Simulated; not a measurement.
# Si(111) with F on 75 % of the top atoms and H on the rest: bands and core levels

What would XPS and angle-resolved spectra of Si(111) with F on 75 % of the top atoms and H on the rest look like?

Main program and level: unnamed code; DFT, PBE, plane-wave PAW, scalar-relativistic; PAW set soft_1.

### 1. The starting structure

The cell holds 32 atoms: 3 F, 5 H and 24 Si. Cell: a = 7.679 Å, b = 7.679 Å, c = 24.144 Å, α = 90.0°, β = 90.0°, γ = 60.0°. It derives from Si. How the cell was made: terminated face; group: F; share of top atoms: 0.75; rest: H; oxygen in back bonds: 0; lower face: H. Regions: ad, 4 atoms (3 F and 1 H); L1, 4 atoms (4 Si); L2, 4 atoms (4 Si); L3, 4 atoms (4 Si); mid, 4 atoms (4 Si); rest, 12 atoms (8 Si and 4 H). Vacuum lies along c.

### 2. Relaxation

The cut or typed positions aren't at rest, and spectra shift with geometry, so the relaxation comes first. 12 atoms are held to stand for the bulk. A dipole correction cancels the field between unlike faces.

Input file input.yaml:

```yaml
crystal:
  lattice:
    - [7.6791796437, 0.0, 0.0]
    - [3.8395898218, 6.6503646517, 0.0]
    - [0.0, 0.0, 24.1437769138]
  atoms:
    - { symbol: F, position: [0.0, 0.0, 0.710070217] }
    - { symbol: F, position: [0.5, 0.0, 0.710070217] }
    - { symbol: F, position: [0.0, 0.5, 0.710070217] }
    - { symbol: H, position: [0.5, 0.5, 0.699301397] }
    - { symbol: Si, position: [0.0, 0.0, 0.642557996] }
    - { symbol: Si, position: [0.5, 0.0, 0.642557996] }
    - { symbol: Si, position: [0.0, 0.5, 0.642557996] }
    - { symbol: Si, position: [0.5, 0.5, 0.642557996] }
    - { symbol: Si, position: [0.833333333, 0.333333333, 0.610096091] }
    - { symbol: Si, position: [0.333333333, 0.333333333, 0.610096091] }
    - { symbol: Si, position: [0.833333333, 0.833333333, 0.610096091] }
    - { symbol: Si, position: [0.333333333, 0.833333333, 0.610096091] }
    - { symbol: Si, position: [0.833333333, 0.333333333, 0.512710377] }
    - { symbol: Si, position: [0.333333333, 0.333333333, 0.512710377] }
    - { symbol: Si, position: [0.833333333, 0.833333333, 0.512710377] }
    - { symbol: Si, position: [0.333333333, 0.833333333, 0.512710377] }
    - { symbol: Si, position: [0.166666667, 0.166666667, 0.480248472] }
    - { symbol: Si, position: [0.666666667, 0.166666667, 0.480248472] }
    - { symbol: Si, position: [0.166666667, 0.666666667, 0.480248472] }
    - { symbol: Si, position: [0.666666667, 0.666666667, 0.480248472] }
    - { symbol: Si, position: [0.166666667, 0.166666667, 0.382862757] }
    - { symbol: Si, position: [0.666666667, 0.166666667, 0.382862757] }
    - { symbol: Si, position: [0.166666667, 0.666666667, 0.382862757] }
    - { symbol: Si, position: [0.666666667, 0.666666667, 0.382862757] }
    - { symbol: Si, position: [0.0, 0.0, 0.350400852] }
    - { symbol: Si, position: [0.5, 0.0, 0.350400852] }
    - { symbol: Si, position: [0.0, 0.5, 0.350400852] }
    - { symbol: Si, position: [0.5, 0.5, 0.350400852] }
    - { symbol: H, position: [0.0, 0.0, 0.289929783] }
    - { symbol: H, position: [0.5, 0.0, 0.289929783] }
    - { symbol: H, position: [0.0, 0.5, 0.289929783] }
    - { symbol: H, position: [0.5, 0.5, 0.289929783] }
kpoints:
  mp_grid: { grid: [3, 3, 1] }
scf:
  occupations: { method: fermi_dirac, width: 0.02 }
  n_extra_bands: 23
hamiltonian:
  xc: pbe
  pseudopotentials: { kind: paw, paw: { folder: soft_1 } }
output:
  forces: true
  write_potential: true
  volumetric_format: []
efield:
  axis: 3
  dipole_correction: true
relax:
  f_tol: 0.03
  max_steps: 70
  constraints: [{ sites: [20, 21, 22, 23, 24, 25, 26, 27, 28, 29, 30, 31] }]
```

The run is started by

```bash
> dft run input.yaml --threads 4 --pin off --max-ram 11264MiB --backend cpu --events-out ev --progress --plain --runs-dir out
```

Numbers of over 12 decimals in the logs are rounded to 6 here.

The program printed:

```text
scf.n_extra_bands = 23 over 61 filled bands (N_el = 122.0): the run solves 84 bands
Engine: dft, aarch64-unknown-linux-gnu
Pseudopotentials: kind: paw
Pseudopotential: F, paw, valence charge 7, recommended cutoff 420 eV (normal), soft_1/F.paw
Pseudopotential: H, paw, valence charge 1, recommended cutoff 420 eV (normal), soft_1/H.paw
Pseudopotential: Si, paw, valence charge 4, recommended cutoff 420 eV (normal), soft_1/Si.paw
Functional definition: PBE
  parameter kappa = 0.804
  parameter beta = 0.066725
  exchange = pbe_x(kappa = kappa, mu = beta*pi^2/3)
  correlation = pbe_c(beta = beta)
Crystal: 32 atoms, lattice volume = 1233.007 Å³
Basis set: ecut = 420 eV, 24051 PW (Γ), exchange–correlation on 108×108×324 points (8 copies of the dense FFT grid, shifted against one another)
Bands: 84, of which v1, the nominal top of the filled ones, is band 61 counted from 1 (60 counted from 0)
Symmetry: 6 space group operations
Space group: P3m1 (ITA 156), of the structure as read, at distance tolerance 1.1e-4 Å
k-points: 3 of 9 (time reversal used)
Non-local potential: F, projectors of the file, l = 0: 2, l = 1: 2, l = 2: 1
Non-local potential: H, projectors of the file, l = 0: 2, l = 1: 1
Non-local potential: Si, projectors of the file, l = 0: 2, l = 1: 2, l = 2: 1
PAW form: soft (Blöchl's): semilocal exchange-correlation on the pseudo side does not see the compensation charge
PAW one-centre angular grid: F, 110 points (default); XC on 64 Gauss nodes
PAW one-centre angular grid: H, 110 points (default); XC on 64 Gauss nodes
PAW one-centre angular grid: Si, 110 points (default); XC on 64 Gauss nodes
Initial density: superposition of atomic densities (neutral atoms: chi_scale 0, normalization atom)
Initial wavefunctions: pseudopotential atomic-orbital guess
Functional: x = pbe(κ = 0.804, μ = 0.219515), c = pbe(β = 0.066725)
SCF iter   1: F=—  HF=-17770.742438 eV  |F-HF|=—  |Δ(HF+E_count)|=         —  Δρ=4.30e-2  dr2=1.98e1  ethr=3.10e-3  p=-0.000 e·Å  D=-6.85e-9 V/Å  ΔV_dip=0.00 eV  dr2_dipole=1.16e-1  V_vac-E_F(+/−)=6.27/6.27 eV  ⟨swp⟩=10.3  Hψ=1627  notcnv=0  defer=10
efield: sawtooth ramp at fractional position 0.9500 (placed from the atoms, in the widest stretch of the axis that holds none; the zero of the levels goes with the place), width 0.1000; the density the first Hamiltonian is built on has a dipole p = -0.000 e·Å; the dipole correction subtracts the counter field D = -6.85e-9 V/Å, which shifts the + side's vacuum level by +0.00 eV against the − side's; the planar-averaged density in the ramp window peaks in size at 1.7e-6 e/Å³
preconditioner: auto → Resta (q_TF=auto, 1.855 Å⁻¹)  ε∞=2.8  [insulator: Δε(μ)=1.338 eV  Ē_g=8.445 eV  σ=0.020 eV  W_gap=1.00  n_scr=134 (ndim 8)  ℏωp=11.4 eV  f_vac=0.485  D(μ)=0.00/eV (n_scr^D=0)  ε∞_Penn≈2.8  vacuum switching on, ρ_ref=5.2e-3 e/Å³]
SCF iter   2: F=—  HF=-17766.356765 eV  |F-HF|=—  |Δ(HF+E_count)|=    4.39e0  Δρ=2.16e-2  dr2=4.69e0  ethr=3.10e-3  p=-0.286 e·Å  D=-4.20e-2 V/Å  ΔV_dip=1.01 eV  dr2_dipole=5.95e-3  V_vac-E_F(+/−)=6.51/5.49 eV  ⟨swp⟩=3.0  Hψ=514  notcnv=0  defer=47
SCF iter   3: F=—  HF=-17765.512297 eV  |F-HF|=—  |Δ(HF+E_count)|=   8.44e-1  Δρ=1.09e-2  dr2=1.42e0  ethr=3.10e-3  p=-0.230 e·Å  D=-3.38e-2 V/Å  ΔV_dip=0.82 eV  dr2_dipole=1.48e-1  V_vac-E_F(+/−)=5.61/4.80 eV  ⟨swp⟩=3.0  Hψ=530  notcnv=0  defer=39
SCF iter   4: F=—  HF=-17765.234463 eV  |F-HF|=—  |Δ(HF+E_count)|=   2.78e-1  Δρ=1.54e-3  dr2=1.35e-1  ethr=1.16e-3  p=-0.521 e·Å  D=-7.65e-2 V/Å  ΔV_dip=1.85 eV  dr2_dipole=5.30e-2  V_vac-E_F(+/−)=5.92/4.07 eV  ⟨swp⟩=3.3  Hψ=527  notcnv=0  defer=38
SCF iter   5: F=—  HF=-17765.226308 eV  |F-HF|=—  |Δ(HF+E_count)|=   8.15e-3  Δρ=1.00e-3  dr2=1.60e-2  ethr=1.11e-4  p=-0.421 e·Å  D=-6.18e-2 V/Å  ΔV_dip=1.49 eV  dr2_dipole=1.47e-3  V_vac-E_F(+/−)=5.72/4.23 eV  ⟨swp⟩=3.7  Hψ=352  notcnv=0  defer=38
SCF iter   6: F=—  HF=-17765.234671 eV  |F-HF|=—  |Δ(HF+E_count)|=   8.36e-3  Δρ=3.17e-4  dr2=2.92e-3  ethr=1.31e-5  p=-0.438 e·Å  D=-6.43e-2 V/Å  ΔV_dip=1.55 eV  dr2_dipole=5.83e-6  V_vac-E_F(+/−)=5.66/4.11 eV  ⟨swp⟩=3.0  Hψ=403  notcnv=0  defer=38
SCF iter   7: F=—  HF=-17765.235396 eV  |F-HF|=—  |Δ(HF+E_count)|=   7.25e-4  Δρ=1.20e-4  dr2=2.38e-4  ethr=2.39e-6  p=-0.440 e·Å  D=-6.46e-2 V/Å  ΔV_dip=1.56 eV  dr2_dipole=3.33e-5  V_vac-E_F(+/−)=5.66/4.10 eV  ⟨swp⟩=2.7  Hψ=397  notcnv=0  defer=38
SCF iter   8: F=—  HF=-17765.235504 eV  |F-HF|=—  |Δ(HF+E_count)|=   1.08e-4  Δρ=3.36e-5  dr2=3.35e-5  ethr=1.95e-7  p=-0.443 e·Å  D=-6.51e-2 V/Å  ΔV_dip=1.57 eV  dr2_dipole=1.73e-6  V_vac-E_F(+/−)=5.66/4.09 eV  ⟨swp⟩=2.0  Hψ=365  notcnv=0  defer=38
SCF iter   9: F=-17765.235508 eV  HF=-17765.235509 eV  |F-HF|=1.11e-6  |Δ(HF+E_count)|=   5.05e-6  Δρ=1.14e-5  dr2=2.57e-6  ethr=1.84e-8  p=-0.443 e·Å  D=-6.50e-2 V/Å  ΔV_dip=1.57 eV  dr2_dipole=2.47e-7  V_vac-E_F(+/−)=5.66/4.09 eV  ⟨swp⟩=13.0  Hψ=2514  notcnv=0
SCF 1 converged in 9 iterations: F = -17765.235508 eV  dr2 = 2.57e-6
  greatest PAW one-centre occupation: 0.932 electrons in one spin orbital (limit 2), on the F atom at site 2 (counted from 0), in its partial waves of l = 0
relax step   1: F+E_penalty+E_count = -17765.23550777 eV  Δ(F+E_penalty+E_count) = +0.000e0 eV  max|allowed force component| = 2.817e0 eV/Å  Δτ_max = 0.0000 Å  (9 SCF iters, dr2 threshold 2.25e-5 eV, accepted)
Initial density: handed on by an earlier stage of this run
Initial wavefunctions: those handed on with the density
iter 1 solved again at ethr=6.79e-5 eV; its pass at ethr=3.10e-3 eV (dr2=8.29e-2 eV) is discarded
SCF iter   1: F=—  HF=-17765.404628 eV  |F-HF|=—  |Δ(HF+E_count)|=         —  Δρ=3.11e-3  dr2=8.27e-2  ethr=6.79e-5  p=-0.443 e·Å  D=-6.50e-2 V/Å  ΔV_dip=1.57 eV  dr2_dipole=8.43e-5  V_vac-E_F(+/−)=5.64/4.07 eV  ⟨swp⟩=2.0  Hψ=992  notcnv=0  defer=38
efield: sawtooth ramp at fractional position 0.9500 (handed on by an earlier solve), width 0.1000; the density the first Hamiltonian is built on has a dipole p = -0.443 e·Å; the dipole correction subtracts the counter field D = -6.50e-2 V/Å, which shifts the + side's vacuum level by +1.57 eV against the − side's; the planar-averaged density in the ramp window peaks in size at 2.8e-6 e/Å³
preconditioner: auto → Resta (q_TF=auto, 1.855 Å⁻¹)  ε∞=3.0  [insulator: Δε(μ)=1.018 eV  Ē_g=8.015 eV  σ=0.020 eV  W_gap=1.00  n_scr=134 (ndim 8)  ℏωp=11.4 eV  f_vac=0.507  D(μ)=0.00/eV (n_scr^D=0)  ε∞_Penn≈3.0  vacuum switching on, ρ_ref=4.7e-3 e/Å³]
[...]
preconditioner: auto → Resta (q_TF=auto, 1.855 Å⁻¹)  ε∞=3.0  [insulator: Δε(μ)=1.031 eV  Ē_g=8.011 eV  σ=0.020 eV  W_gap=1.00  n_scr=134 (ndim 8)  ℏωp=11.4 eV  f_vac=0.508  D(μ)=0.00/eV (n_scr^D=0)  ε∞_Penn≈3.0  vacuum switching on, ρ_ref=4.7e-3 e/Å³]
SCF iter   2: F=—  HF=-17765.416395 eV  |F-HF|=—  |Δ(HF+E_count)|=   3.68e-4  Δρ=3.52e-6  dr2=2.82e-7  ethr=6.07e-10  p=-0.440 e·Å  D=-6.45e-2 V/Å  ΔV_dip=1.56 eV  dr2_dipole=8.01e-8  V_vac-E_F(+/−)=5.63/4.08 eV  ⟨swp⟩=3.0  Hψ=404  notcnv=0  defer=38
SCF iter   3: F=-17765.416395 eV  HF=-17765.416395 eV  |F-HF|=5.03e-8  |Δ(HF+E_count)|=   3.24e-8  Δρ=2.36e-6  dr2=6.97e-8  ethr=8.20e-11  p=-0.439 e·Å  D=-6.45e-2 V/Å  ΔV_dip=1.56 eV  dr2_dipole=5.53e-9  V_vac-E_F(+/−)=5.63/4.08 eV  ⟨swp⟩=8.7  Hψ=1821  notcnv=0
SCF 5 converged in 3 iterations: F = -17765.416395 eV  dr2 = 6.97e-8
relax step   5: F+E_penalty+E_count = -17765.41639522 eV  Δ(F+E_penalty+E_count) = -4.819e-7 eV  max|allowed force component| = 1.846e-2 eV/Å  Δτ_max = 0.0000 Å  (3 SCF iters, accepted)
NSCF: frozen V_eff on 3 k-points
the band table was solved once a step of the walk had ended and its energy, with any forces and stress, was formed, with the checks that follow a solve (1794 applications of the Hamiltonian). They found nothing against the state; the energy, forces and stress were not computed again (output.eigenvalues in the input reference)
WARN: The output density's exchange-correlation potential varies sharply where the density is thin. Do not read a vacuum level from v_tot or v_xc, or from such a field of the output density. On a cell that repeats whose density bears no net charge and no dipole along the vacuum's axis use v_es (v_loc + v_h of the components); under efield.dipole_correction with no amplitude use v_es + v_field, which holds any externa [...]
SCF converged after 3 iterations
Free energy (F): -17765.416395 eV
Harris-Foulkes:  -17765.416395 eV  (|F-HF|=5.03e-8)
Internal energy: -17765.416395 eV  (E = F + TS)
E sigma→0 (E₀):  -17765.416395 eV
Fermi energy:    -0.065581 eV
Dipole field:    D = -0.064526 V/Å  (p = -0.439685 e·Å, saw-weighted, corrected)
Work function:   Φ+ = 5.6332 eV   Φ− = 4.0753 eV
Levels:          The Fermi level and band energies are counted from a zero that moves with the ramp; work functions are not
--- Per-component energies (eV) ---
  E_band       = -808.123861
  E_kinetic    = 1637.643939
  E_local      = -33582.801330  (includes V_loc(G=0)·N_el)
  E_nonlocal   = 810.338980
  E_hartree    = 16038.813510
  E_xc         = -1627.270900
  E_vxc        = -1494.994019  (∫ρ·V_xc dr)
  E_paw        = -12896.434670  (= ΣΔE_a)
  E_vpaw       = -261.412070  (= ΣTr[D̂ρ^β])
  E_aug_tail   = -0.001966  (compensation charges beyond the density's cutoff)
  E_efield     = 0.014186  (sawtooth field / dipole correction)
  E_vefield    = 5.494500  (∫n·V_field dr)
  E_ewald      = 11854.281857
  E_smearing   = -0.000000  (= −TS)
  E_closure    = -0.000000  (closes the sum)
  Σ components = -17765.416395   (vs F -17765.416395, Δ=0.00e0)
--- Forces (eV/Å), atoms counted from 1 ---
  atom   1  F      0.00631552     0.00364627     0.00717425
  atom   2  F     -0.00631552     0.00364627     0.00717425
  atom   3  F      0.00000000    -0.00729253     0.00717425
  atom   4  H      0.00000000    -0.00000000     0.01846322
  atom   5  Si    -0.00621254    -0.00358681    -0.00112974
  atom   6  Si     0.00621254    -0.00358681    -0.00112974
  atom   7  Si    -0.00000000     0.00717362    -0.00112974
  atom   8  Si    -0.00000000    -0.00000000     0.00024445
  atom   9  Si     0.00366487    -0.00211591    -0.00831518
  atom  10  Si    -0.00366487    -0.00211591    -0.00831518
  atom  11  Si     0.00000000     0.00000000    -0.01369763
  atom  12  Si    -0.00000000     0.00423183    -0.00831518
  atom  13  Si     0.00140058    -0.00080862     0.00189801
  atom  14  Si    -0.00140058    -0.00080862     0.00189801
  atom  15  Si    -0.00000000    -0.00000000     0.00620742
  atom  16  Si    -0.00000000     0.00161725     0.00189801
  atom  17  Si     0.00000000     0.00000000     0.01126294
  atom  18  Si     0.00000000    -0.00162012    -0.00705383
  atom  19  Si    -0.00140306     0.00081006    -0.00705383
  atom  20  Si     0.00140306     0.00081006    -0.00705383
  atom  21  Si    -0.00000000    -0.00000000    -0.07956743
  atom  22  Si    -0.00000000     0.00369248    -0.07639289
  atom  23  Si     0.00319778    -0.00184624    -0.07639289
  atom  24  Si    -0.00319778    -0.00184624    -0.07639289
  atom  25  Si    -0.00247882    -0.00143115     0.85056528
  atom  26  Si     0.00247882    -0.00143115     0.85056528
  atom  27  Si    -0.00000000     0.00286230     0.85056528
  atom  28  Si     0.00000000     0.00000000     0.84331652
  atom  29  H      0.00007371     0.00004256    -0.77148181
  atom  30  H     -0.00007371     0.00004256    -0.77148181
  atom  31  H      0.00000000    -0.00008511    -0.77148181
  atom  32  H     -0.00000000     0.00000000    -0.77203023
  max |Σ_I F_I| component: 8.46e-6 eV/Å
--- Band table (eV) ---
  k-point 0: bands = [... 57 lower, -1.0204, -1.0204, -0.5797, -0.5797, 0.4515, 0.4515, 0.4748, 1.0066, ... 19 higher]
  k-point 1: bands = [... 57 lower, -1.9698, -1.6007, -1.4979, -0.9711, 0.5914, 1.2110, 1.2903, 1.2966, ... 19 higher]
  k-point 2: bands = [... 57 lower, -2.3208, -1.9553, -1.9115, -1.7750, 1.4852, 1.6264, 1.7166, 2.0395, ... 19 higher]
--- Relaxed structure (5 steps of the walk, 5 accepted, 0 SCFs on fresh bases) ---
  F+E_penalty+E_count = -17765.41639522 eV   max|allowed force component| = 1.846e-2 eV/Å
  atoms:
    - { symbol: F, position: [-0.000684299, -0.000684299, 0.710435] }
    - { symbol: F, position: [0.501369, -0.000684299, 0.710435] }
    - { symbol: F, position: [-0.000684299, 0.501369, 0.710435] }
    - { symbol: H, position: [0.500000, 0.500000, 0.706601] }
    - { symbol: Si, position: [0.000108498, 0.000108498, 0.643084] }
    - { symbol: Si, position: [0.499783, 0.000108498, 0.643084] }
    - { symbol: Si, position: [0.000108498, 0.499783, 0.643084] }
    - { symbol: Si, position: [0.500000, 0.500000, 0.644609] }
    - { symbol: Si, position: [0.831803, 0.334098, 0.611753] }
    - { symbol: Si, position: [0.334098, 0.334098, 0.611753] }
    - { symbol: Si, position: [0.833333, 0.833333, 0.611433] }
    - { symbol: Si, position: [0.334098, 0.831803, 0.611753] }
    - { symbol: Si, position: [0.833675, 0.333162, 0.513769] }
    - { symbol: Si, position: [0.333162, 0.333162, 0.513769] }
    - { symbol: Si, position: [0.833333, 0.833333, 0.513396] }
    - { symbol: Si, position: [0.333162, 0.833675, 0.513769] }
    - { symbol: Si, position: [0.166667, 0.166667, 0.480597] }
    - { symbol: Si, position: [0.666507, 0.166985, 0.480630] }
    - { symbol: Si, position: [0.166985, 0.666507, 0.480630] }
    - { symbol: Si, position: [0.666507, 0.666507, 0.480630] }
    - { symbol: Si, position: [0.166667, 0.166667, 0.382862757] }
    - { symbol: Si, position: [0.666667, 0.166667, 0.382862757] }
    - { symbol: Si, position: [0.166667, 0.666667, 0.382862757] }
    - { symbol: Si, position: [0.666667, 0.666667, 0.382862757] }
    - { symbol: Si, position: [0.0, 0.0, 0.350400852] }
    - { symbol: Si, position: [0.500000, 0.0, 0.350400852] }
    - { symbol: Si, position: [-2.7755575615628914e-17, 0.500000, 0.350400852] }
    - { symbol: Si, position: [0.500000, 0.500000, 0.350400852] }
    - { symbol: H, position: [0.0, 0.0, 0.289929783] }
    - { symbol: H, position: [0.500000, 0.0, 0.289929783] }
    - { symbol: H, position: [-2.7755575615628914e-17, 0.500000, 0.289929783] }
    - { symbol: H, position: [0.500000, 0.500000, 0.289929783] }
```

Run time: 32 s. Hardware: 4 threads of Arm Neoverse V2, shared host; peak memory 1.8 GiB.

Step by step:

```csv
step,energy less that of the first step (eV),largest force component (eV/Å)
1,0.0000,2.8171
2,-0.1517,1.0623
3,-0.1729,0.1404
4,-0.1809,0.0184
5,-0.1809,0.0185
```

The run keeps the 6 symmetry operations that it works with, so distortions that break them were not tested.

The atoms that moved most (Å):

```csv
atom,dx,dy,dz,length
H4,0.000,0.000,0.176,0.176
Si8,0.000,0.000,0.050,0.050
Si10,0.009,0.005,0.040,0.041
Si9,-0.009,0.005,0.040,0.041
Si12,0.000,-0.010,0.040,0.041
Si11,0.000,0.000,0.032,0.032
Si16,0.000,0.002,0.026,0.026
Si13,0.002,-0.001,0.026,0.026
```

This step gave:

```yaml
free_energy: -17765.4164 eV
fermi_energy: -0.06558 eV
symmetry_operations: 6
gap_on_the_k_mesh: 1.031 eV
ionisation_potential_upper_face: 6.147 eV
upper_vacuum_level_less_the_lowest_empty_level_kohn_sham_affinity: 5.116 eV
ionisation_potential_lower_face: 4.590 eV
```

The relaxation ends 5.7 meV an atom lower, with a largest force component of 0.018 eV/Å on the free atoms.

[end of part 1 of 4]

[Logs are printed without paths, hosts, clocks, repeated set-up lines and the standing remarks that a program may print on its own settings, such as how far it seeks lower states.]

[Hosts, paths, dates, database ids (printed as entryN), source tags and the programs' standing remarks are cut or masked in the printed files.]

[Maps of the electrostatic potential energy from the program leave out the sawtooth potential of an applied field or a dipole correction, so their vacuum need not be flat; work functions include it.]
